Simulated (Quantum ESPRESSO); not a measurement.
A run of Quantum ESPRESSO 7.5 is set up as follows.

The input pw.in:

```
&CONTROL
  calculation = 'scf'
  prefix = 'pwscf'
  outdir = './tmp'
  pseudo_dir = './pseudo'
  tprnfor = .true.
  tstress = .true.
  disk_io = 'nowf'
/
&SYSTEM
  ibrav = 0
  nat = 2
  ntyp = 2
  ecutwfc = 60
  nbnd = 27
  occupations = 'smearing'
  smearing = 'fd'
  degauss = 0.00367493
/
&ELECTRONS
  conv_thr = 4d-10
  electron_maxstep = 120
  mixing_beta = 0.5
/
ATOMIC_SPECIES
Ag   107.8682 Ag_ONCV_PBE-1.0.oncvpsp.upf
Au   196.9666 Au_ONCV_PBE-1.0.oncvpsp.upf
CELL_PARAMETERS angstrom
   3.0573803200    0.0000000000    0.0000000000
   0.0000000000    3.0573803200    0.0000000000
   0.0000000000    0.0000000000    4.2952929800
ATOMIC_POSITIONS crystal
Ag     0.0086110000   -0.0030800000   -0.0068750000
Au     0.4940160000    0.5032870000    0.4999110000
K_POINTS automatic
9 9 6 0 0 0
```

Potentials or basis: SSSP 1.3 efficiency PBE.

Run with:

```console
$ OMP_NUM_THREADS=1 pw.x -in pw.in > pw.out
```

**Question.** What does it give for the band gap on the k mesh?

**Answer.** None (metal or under the smearing width).

**Question.** Estimate the largest force.

**Answer.** 0.089 eV/Å.

Stress tensor (GPa, compression positive):
```
-10.13  -0.02  -0.05
 -0.02 -10.12   0.02
 -0.05   0.02  -8.95
```

The run has no spin-orbit coupling, so splittings on Au are missing.

Run time: the PBE single point behind this (2 atoms in its input) took 3.8 min of wall time on one thread of Arm Neoverse V1. The host was shared, so the time is rough.
